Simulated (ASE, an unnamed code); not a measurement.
## The unslipped end of a generalised stacking fault on (111) (shuffle set) of a GaAs-GaSb solid solution (48 atoms): a single point

What does DFT give for the unslipped end of a generalised stacking fault on (111) (shuffle set) of a GaAs-GaSb solid solution (48 atoms) as built?

Method: Kohn-Sham DFT, PBE, PAW (set soft_2), plane waves, in the unnamed code.

## 1. The starting structure

The cell holds 48 atoms: 24 Ga, 10 Sb and 14 As. Cell: a = 8.267 Å, b = 7.159 Å, c = 20.249 Å, α = 90.0°, β = 90.0°, γ = 90.0°. It derives from GaAs and GaSb. Zinc-blende GaAs lattice (a = 5.8453 Å, the value set for the mixture), cell with z along [111], 2 x 1 x 2 periods; the third cell vector is tilted by 0.000 of 1/2[1-10] and lengthened by 0 Å, so the stacking has no slip (shuffle set); displaced by a Gaussian of 0.01 Å; 10 of 24 As sites given to Sb at random (lattice constant by Vegard's rule between GaAs and GaSb).

Limits known from the start: The host structure and its lattice constant were typed by rule, without a check against the phase diagram. No spin–orbit coupling is included, so levels derived from the heavy atoms are approximate.

## 2. Plane-wave single point

One self-consistent run at the given positions yields energy and forces.

input.yaml

```yaml
crystal:
  lattice:
    - [8.2665, 0.0, 0.0]
    - [0.0, 7.159, 0.0]
    - [0.0, 0.0, 20.24871]
  atoms:
    - { symbol: Ga, position: [0.75173, 0.49949, 0.93768] }
    - { symbol: Sb, position: [0.74952, 0.4992, 0.06321] }
    - { symbol: Ga, position: [0.74992, 0.83, 0.10396] }
    - { symbol: As, position: [0.74874, 0.83388, 0.2295] }
    - { symbol: Ga, position: [0.25095, 0.49954, 0.93758] }
    - { symbol: As, position: [0.25074, 0.4992, 0.06177] }
    - { symbol: Ga, position: [0.2503, 0.82928, 0.10454] }
    - { symbol: As, position: [0.24997, 0.834, 0.22878] }
    - { symbol: Ga, position: [0.49989, 0.99956, 0.93837] }
    - { symbol: As, position: [0.50042, 0.99925, 0.06255] }
    - { symbol: Ga, position: [0.50111, 0.33332, 0.10376] }
    - { symbol: As, position: [0.50095, 0.3356, 0.22934] }
    - { symbol: Ga, position: [0.49883, 0.66593, 0.2709] }
    - { symbol: As, position: [0.49935, 0.66478, 0.39516] }
    - { symbol: Ga, position: [0.7518, 0.16793, 0.27045] }
    - { symbol: Sb, position: [0.75113, 0.16633, 0.39564] }
    - { symbol: Ga, position: [0.74761, 0.49978, 0.43723] }
    - { symbol: Sb, position: [0.75138, 0.49925, 0.56253] }
    - { symbol: Ga, position: [0.7531, 0.83457, 0.6035] }
    - { symbol: Sb, position: [0.74924, 0.83417, 0.7283] }
    - { symbol: Ga, position: [0.00216, 0.99944, 0.93813] }
    - { symbol: Sb, position: [0.99992, 0.00078, 0.06254] }
    - { symbol: Ga, position: [0.99855, 0.33452, 0.10452] }
    - { symbol: As, position: [7.0e-05, 0.33382, 0.22945] }
    - { symbol: Ga, position: [0.00162, 0.6683, 0.26992] }
    - { symbol: Sb, position: [0.99996, 0.66748, 0.3962] }
    - { symbol: Ga, position: [0.24716, 0.16454, 0.27121] }
    - { symbol: As, position: [0.25196, 0.16734, 0.3957] }
    - { symbol: Ga, position: [0.25003, 0.5001, 0.43672] }
    - { symbol: As, position: [0.25074, 0.50078, 0.56304] }
    - { symbol: Ga, position: [0.25099, 0.8358, 0.60407] }
    - { symbol: As, position: [0.2504, 0.83168, 0.72965] }
    - { symbol: Ga, position: [0.50042, 0.99942, 0.43695] }
    - { symbol: As, position: [0.49935, 0.00019, 0.56227] }
    - { symbol: Ga, position: [0.49975, 0.33277, 0.604] }
    - { symbol: As, position: [0.50042, 0.33311, 0.72967] }
    - { symbol: Ga, position: [0.49842, 0.66692, 0.77153] }
    - { symbol: Sb, position: [0.5002, 0.66746, 0.89552] }
    - { symbol: Ga, position: [0.75083, 0.16802, 0.77052] }
    - { symbol: Sb, position: [0.74924, 0.16664, 0.89623] }
    - { symbol: Ga, position: [0.99906, 0.99782, 0.43705] }
    - { symbol: Sb, position: [0.99932, 0.0022, 0.56253] }
    - { symbol: Ga, position: [0.00202, 0.33333, 0.60397] }
    - { symbol: As, position: [0.99901, 0.33141, 0.72925] }
    - { symbol: Ga, position: [0.0023, 0.66722, 0.77169] }
    - { symbol: As, position: [0.99766, 0.66543, 0.89609] }
    - { symbol: Ga, position: [0.24964, 0.16662, 0.77061] }
    - { symbol: Sb, position: [0.25174, 0.16416, 0.8957] }
kpoints:
  mp_grid: { grid: [2, 2, 1] }
hamiltonian:
  xc: pbe
scf:
  occupations: { method: fermi_dirac, width: 0.05 }
output:
  forces: true
  stress: true
  populations: true
  dos:
    method: { smearing: { sigma: 0.1 } }
    de: 0.1
    projected: { site_lists: { As: [As], Ga: [Ga], Sb: [Sb] } }
  eigenvalues: true
  write_density: true
  write_potential: true
  volumetric_format: npy
```

Started as:

```sh
> dft run input.yaml --threads 8 --pin off --max-ram 15872MiB --backend cpu --events-out ev --progress --plain --runs-dir out
```

Numbers of over 12 decimals in the logs are rounded to 6 here.

Log:

```text
Engine: dft, aarch64-unknown-linux-gnu
Pseudopotentials: kind: paw
Pseudopotential: Ga, paw, valence charge 13, recommended cutoff 420 eV (normal), Ga.paw
Pseudopotential: Sb, paw, valence charge 15, recommended cutoff 420 eV (normal), Sb.paw
Pseudopotential: As, paw, valence charge 15, recommended cutoff 420 eV (normal), As.paw
[... 5 lines on functional and potentials left out ...]
Crystal: 48 atoms, lattice volume = 1198.316 Å³
Basis set: ecut = 420 eV, 23423 PW (Γ), exchange–correlation on 120×96×288 points (8 copies of the dense FFT grid, shifted against one another)
Bands: 404, of which v1, the nominal top of the filled ones, is band 336 counted from 1 (335 counted from 0)
Symmetry: 1 space group operations
Space group: P1 (ITA 1), of the structure as read, at distance tolerance 1.1e-4 Å
k-points: 4
[... 7 lines on functional and potentials left out ...]
Initial density: superposition of atomic densities (neutral atoms: chi_scale 0, normalization atom), corrected by the library's trained network
Initial wavefunctions: pseudopotential atomic-orbital guess
Functional: x = pbe(κ = 0.804, μ = 0.219515), c = pbe(β = 0.066725)
SCF iter   1: F=—  HF=-223631.650997 eV  |F-HF|=—  |Δ(HF+E_count)|=         —  Δρ=1.63e-3  dr2=5.84e-2  ethr=1.77e-3  ⟨swp⟩=6.0  Hψ=5861  notcnv=0  defer=8
preconditioner: auto → LDOS  [insulator: Δε(μ)=0.197 eV  Ē_g=14.151 eV  σ=0.050 eV  W_gap=0.73  n_scr=316 (ndim 8)  ℏωp=22.3 eV  f_vac=0.089  D(μ)=3.40/eV (n_scr^D=4)  ε∞_Penn≈3.5  β→1.0]
SCF iter   2: F=—  HF=-223631.622476 eV  |F-HF|=—  |Δ(HF+E_count)|=   2.85e-2  Δρ=1.38e-3  dr2=4.74e-2  ethr=8.69e-6  ⟨swp⟩=2.0  Hψ=2971  notcnv=0  defer=225
SCF iter   3: F=—  HF=-223631.608243 eV  |F-HF|=—  |Δ(HF+E_count)|=   1.42e-2  Δρ=3.10e-4  dr2=3.84e-3  ethr=7.05e-6  ⟨swp⟩=2.0  Hψ=2495  notcnv=0  defer=225
SCF iter   4: F=—  HF=-223631.607167 eV  |F-HF|=—  |Δ(HF+E_count)|=   1.08e-3  Δρ=6.56e-5  dr2=1.14e-4  ethr=5.72e-7  ⟨swp⟩=2.0  Hψ=2458  notcnv=0  defer=225
SCF iter   5: F=—  HF=-223631.607206 eV  |F-HF|=—  |Δ(HF+E_count)|=   3.89e-5  Δρ=3.81e-5  dr2=2.59e-5  ethr=1.70e-8  ⟨swp⟩=2.0  Hψ=2450  notcnv=0  defer=225
SCF iter   6: F=—  HF=-223631.607267 eV  |F-HF|=—  |Δ(HF+E_count)|=   6.16e-5  Δρ=1.05e-5  dr2=1.44e-6  ethr=3.85e-9  ⟨swp⟩=2.0  Hψ=2615  notcnv=0  defer=151
SCF iter   7: F=—  HF=-223631.607269 eV  |F-HF|=—  |Δ(HF+E_count)|=   1.51e-6  Δρ=3.11e-6  dr2=1.55e-7  ethr=2.14e-10  ⟨swp⟩=2.0  Hψ=2446  notcnv=0  defer=151
SCF iter   8: F=-223631.607269 eV  HF=-223631.607269 eV  |F-HF|=9.46e-9  |Δ(HF+E_count)|=   2.01e-7  Δρ=8.61e-7  dr2=1.72e-8  ethr=1.49e-11  ⟨swp⟩=14.5  Hψ=12639  notcnv=0
SCF 1 converged in 8 iterations: F = -223631.607269 eV  dr2 = 1.72e-8
  greatest PAW one-centre occupation: 0.999 electrons in one spin orbital (limit 2), on the As atom at site 45 (counted from 0), in its partial waves of l = 2
SCF converged after 8 iterations
Free energy (F): -223631.607269 eV
Harris-Foulkes:  -223631.607269 eV  (|F-HF|=9.46e-9)
Internal energy: -223631.575408 eV  (E = F + TS)
E sigma→0 (E₀):  -223631.591338 eV
Entropy (-TS):   -0.031862 eV (-0.664 meV/atom)
Fermi energy:    8.171535 eV
--- Per-component energies (eV) ---
  E_band       = -6968.243981
  E_kinetic    = 6309.662274
  E_local      = -94122.187874  (includes V_loc(G=0)·N_el)
  E_nonlocal   = 4437.570654
  E_hartree    = 45733.423041
  E_xc         = -4153.095065
  E_vxc        = -3466.659593  (∫ρ·V_xc dr)
  E_paw        = -119193.942846  (= ΣΔE_a)
  E_vpaw       = -11593.471612  (= ΣTr[D̂ρ^β])
  E_aug_tail   = -0.002674  (compensation charges beyond the density's cutoff)
  E_ewald      = -62643.002917
  E_smearing   = -0.031862  (= −TS)
  E_closure    = -0.000000  (closes the sum)
  Σ components = -223631.607269   (vs F -223631.607269, Δ=0.00e0)
--- Forces (eV/Å), atoms counted from 1 ---
  atom   1  Ga     0.76927036     0.52564285    -0.31897053
  atom   2  Sb     0.04488877     0.08255259    -0.22545013
  atom   3  Ga    -0.93732073     0.82621507     0.93129843
  atom   4  As     0.02381221     0.04455354    -0.15914751
  atom   5  Ga    -1.06097718     0.46004946     0.69097391
  atom   6  As    -0.05857922    -0.04063505     0.18063707
  atom   7  Ga     0.91141578    -0.38682647     0.26903144
  atom   8  As     0.08939908    -0.06283639    -0.01181803
  atom   9  Ga     0.08869485    -0.05175084     1.16406794
  atom  10  As    -0.08307195    -0.03881221     0.16249779
  atom  11  Ga    -1.17454686    -0.71122864     0.56129794
  atom  12  As    -0.17623347    -0.20944634    -0.11060342
  atom  13  Ga     0.03788901     0.05324688    -0.02862340
  atom  14  As    -0.06147626     0.13071441     0.08301533
[...]
atom  47  Ga     0.03779226    -0.06863618    -1.14593343
  atom  48  Sb    -0.16054861     0.18632617     0.00398569
  max |Σ_I F_I| component: 1.84e-5 eV/Å
--- Stress (GPa, compression-positive) ---
        4.230224       0.056481      -0.049871
        0.056481       3.342938       0.102680
       -0.049871       0.102680       3.270684
  P = ⅓ Tr σ = 3.6146 GPa (36.146 kbar)
--- Band table (eV) ---
  k-point 0: bands = ["-27.1991", "-27.1980", "-27.1949", "-27.1944", [... 388 levels ...], "12.9454", "13.0494", "13.1374", "13.1465", "13.1704", "13.2224", "13.2273", "13.2452", "13.2593", "13.2829", "13.3176", "13.4238"]
[...]
--- Löwdin populations: 48 sites ---
  site symbol       q [e]
     0     Ga     13.2348
     1     Sb     14.6036
     2     Ga     13.1333
[...]
47     Sb     14.6124
  spilling = 0.001506 (of n_electrons = 672.000000)
```

It took 67 s on 8 threads of Arm Neoverse V1, shared host; peak memory 8 GiB.

Read from the output:

| Property | Result |
| --- | --- |
| free energy | -223631.6073 eV |
| free energy per atom | -4658.9918 eV/atom |
| SCF cycles | 8 |
| pressure | 3.615 GPa |
| r.m.s. force component | 0.5006 eV/Å |
| longest force | 1.558 eV/Å |
| Fermi energy | 8.172 eV |
| levels partly filled by over 2 per cent | 4 |
| spilling of the projection | 0.001506 |

Length of the force by element:

| element | coordination | atoms | mean length of the force (eV/Å) | spread | least | most |
| --- | --- | --- | --- | --- | --- | --- |
| As | all | 14 | 0.199 | 0.0743 | 0.0666 | 0.343 |
| Ga | all | 24 | 1.15 | 0.345 | 0.0713 | 1.56 |
| Sb | all | 10 | 0.272 | 0.0785 | 0.134 | 0.406 |

Löwdin charges by element (they lack the spilled electrons, 0.021 e an atom on average):

| element | coordination | atoms | mean charge (e) | spread | least | most |
| --- | --- | --- | --- | --- | --- | --- |
| As | all | 14 | -0.0284 | 0.0028 | -0.0332 | -0.024 |
| Ga | all | 24 | -0.103 | 0.0937 | -0.242 | 0.0591 |
| Sb | all | 10 | 0.387 | 0.0052 | 0.379 | 0.396 |

Charge against the make-up of the first shell:

| As neighbours of Ga | atoms | mean charge (e) |
| --- | --- | --- |
| 1 | 6 | -0.236 |
| 2 | 6 | -0.135 |
| 3 | 10 | -0.035 |
| 4 | 2 | 0.058 |

Density of states as counts of states in windows of 1 eV (from the Fermi level), total and the larger projections:

| from (eV) | to (eV) | total | Ga p | As p | Sb p | Ga s | Sb s |
| --- | --- | --- | --- | --- | --- | --- | --- |
| -10 | -9 | 9.3 | 2.5 | 0.1 | 0.1 | 0.8 | 4.7 |
| -9 | -8 | 0.0 | 0.0 | 0.0 | 0.0 | 0.0 | 0.0 |
| -8 | -7 | 0.7 | 0.0 | 0.1 | 0.2 | 0.4 | 0.0 |
| -7 | -6 | 26.7 | 2.0 | 5.6 | 5.2 | 12.2 | 0.6 |
| -6 | -5 | 10.7 | 1.1 | 2.6 | 1.7 | 3.8 | 0.7 |
| -5 | -4 | 5.8 | 0.7 | 1.4 | 1.1 | 1.7 | 0.5 |
| -4 | -3 | 27.6 | 9.8 | 8.9 | 6.4 | 1.5 | 0.4 |
| -3 | -2 | 32.7 | 11.2 | 12.8 | 7.1 | 0.8 | 0.2 |
| -2 | -1 | 31.7 | 9.6 | 13.3 | 7.8 | 0.4 | 0.1 |
| -1 | 0 | 8.1 | 1.8 | 3.6 | 2.4 | 0.1 | 0.0 |
| 0 | 1 | 3.6 | 0.8 | 0.3 | 0.2 | 1.3 | 0.3 |
| 1 | 2 | 20.8 | 6.6 | 3.3 | 2.4 | 4.6 | 0.7 |
| 2 | 3 | 28.5 | 8.2 | 5.5 | 3.5 | 5.7 | 1.3 |
| 3 | 4 | 27.6 | 14.9 | 3.8 | 2.3 | 1.7 | 1.0 |
| 4 | 5 | 34.0 | 15.5 | 5.4 | 3.6 | 2.0 | 0.7 |

Between -26 and -10 eV lie 279 more states.

The stored curve holds about 432 of the 672 electrons; the rest, give or take the few that broadening carries across the Fermi level, lie in deeper levels below its range.

The levels nearest the highest filled one (over half full), pooled over k-points and spins:

| level less the highest filled one (eV) | occupation |
| --- | --- |
| -0.365 | 2 |
| -0.350 | 2 |
| -0.215 | 2.00 |
| -0.0224 | 1.89 |
| -0.0091 | 1.86 |
| 0 | 1.83 |
| 0.187 | 0.416 |
| 0.578 | 0 |
| 0.587 | 0 |
| 0.703 | 0 |
| 0.732 | 0 |
| 0.865 | 0 |

Electrostatic potential energy in the cb plane at fractional x = 0.000, with atoms of Ga and Sb and As within 0.2 Å of it. With pseudopotentials it is smooth inside the atoms' cores, unlike the true potential.

Ten even steps from '0' (-17 eV) to '9' (12 eV), each cell a mean:
```
99999999985100046300002799999999999998400015
99999999987311368510015899999999999998631147
99988999987656789864468999999988899998876678
98655788743357899988889999999865578986457899
86211377400015899999999999998511147843534899
83000156100003899999999999997200016638983699
83000156100003799999999999997200016638983699
85201377300005899999999999998510137744644799
98645788742257999999999999998754578974357999
76678999887789999999877789987678899998889999
33358999999999999998521368853336899999999999
69736999999999999996200037637953899999999999
99936999999999999986100027549973799999999999
58637999999999999997200147637854899999999999
33368999999999999998532478853347999999999999
87889999999888899876666789987789999999988889
99999999998643588731136899999999999999753468
99999999986200157400003799999999999998510026
99999999984000036200002799999999999998300004
```
Columns run along c (16.0 Å, from fractional 0.21 to 1.00 of the cell; values clipped at the 3rd and 97th percentile), rows up along b (7.2 Å). Atoms in or near the plane, at fractional coordinates: Ga at (0.94, 0.00), As at (0.23, 0.33), Ga at (0.27, 0.67), Sb at (0.40, 0.67), Ga at (0.44, 0.00), Sb at (0.56, 0.00), Ga at (0.60, 0.33), As at (0.73, 0.33), Ga at (0.77, 0.67), As at (0.90, 0.67).

Valence density in the cb plane at fractional x = 0.000, with atoms of Ga and Sb and As within 0.2 Å of it. It is the smooth field of the valence electrons, not physical close to the nuclei.

Ten steps, logarithmic in the rise over the least value, from '0' (0 e/Å³) to '9' (36 e/Å³), each cell a mean:
```
00000000001488421247752000000000000000158731
00000000001233211124421000000000000000123311
00000000011111100011110000000000000000111100
00111000112211000000000000000011100011221100
01344211235431000000000000000135311124542100
01598411258741000000000000000269731137873100
02698411268741000000000000000269731137973100
01354211245531000000000000000135421124642100
01111100112211000000000000000111110011211000
11111000000000000000011000011111000000000000
33321000000000000000123210113321000000000000
68631000000000000001268521137752100000000000
79841000000000000001389721248972100000000000
57631000000000000001267411136752000000000000
23210000000000000001122110112321000000000000
01100000000000000011111100001110000000000000
00000000000112100123321000000000000000012110
00000000001255311236642000000000000000136521
00000000001499521258852100000000000000269941
```
Columns run along c (16.0 Å, from fractional 0.21 to 1.00 of the cell), rows up along b (7.2 Å). Atoms in or near the plane, at fractional coordinates: Ga at (0.94, 0.00), As at (0.23, 0.33), Ga at (0.27, 0.67), Sb at (0.40, 0.67), Ga at (0.44, 0.00), Sb at (0.56, 0.00), Ga at (0.60, 0.33), As at (0.73, 0.33), Ga at (0.77, 0.67), As at (0.90, 0.67).

Mean Löwdin charges: As -0.03, Ga -0.10, Sb +0.39 e. Charges this small depend on the projection, at times even in sign. The charge on Ga changes by +0.099 e for each As neighbour that takes the place of another kind, on average.

(Part 1 of 2 ends here.)

[Logs are printed without paths, hosts, clocks, repeated set-up lines and the standing remarks that a program may print on its own settings, such as how far it seeks lower states.]

[Hosts, paths, dates, database ids (printed as entryN), source tags and the programs' standing remarks are cut or masked in the printed files.]
